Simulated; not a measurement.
# What DFT gives for LaPd3

```yaml
crystal:
  lattice:
    - [4.17099, 0.00000, 0.00000]
    - [0.00000, 4.17099, 0.00000]
    - [0.00000, 0.00000, 4.17099]
  atoms:
    - { symbol: Pd, position: [0.00000, 0.50000, 0.50000] }
    - { symbol: Pd, position: [0.50000, 0.00000, 0.50000] }
    - { symbol: Pd, position: [0.50000, 0.50000, 0.00000] }
    - { symbol: La, position: [0.00000, 0.00000, 0.00000] }
```

Method: PBE, no spin polarisation; PAW, plane waves to 420 eV, 8×8×8 Γ-centred mesh, fermi-dirac occupations (width 0.1 eV), atoms fixed.

**Question.** Describe some of the short contacts.

**Answer.** Pd–Pd at 2.95 Å: least valence density 0.23 e/Å³ and ELF 0.22 there. Pd–La at 2.95 Å: least valence density 0.24 e/Å³ and ELF 0.15 there. These are pseudo-fields; inside the PAW spheres they differ from the all-electron ones.

**Question.** Is the cell too large or too small?

**Answer.** The pressure is 5.2 GPa (compression positive), so with the atoms held at these fractions the cell would first expand.

**Question.** Are the atoms at rest?

**Answer.** The forces vanish by the symmetry of the sites.

**Question.** What is the formation energy?

**Answer.** -0.79 eV an atom against the elements' usual phases (free molecules for gases, crystals otherwise, with no correction for O₂ or N₂), so it is bound against them; other compounds may still compete. Relaxing would lower it.

**Question.** Is there a gap?

**Answer.** It is a metal, with about 1.1 states/eV a cell as the mean within 0.25 eV of the Fermi level, mostly La d (38 %), La s (25 %) and Pd d (19 %).

Origin: a known structure type with other elements, at an estimated volume, so it need not be a known compound. Caveats: f levels without a U or exact exchange are poorly placed.

Run time: the run behind this (4 atoms in its input) took 21 s of wall time on one thread (processor not recorded). The program was a development build.
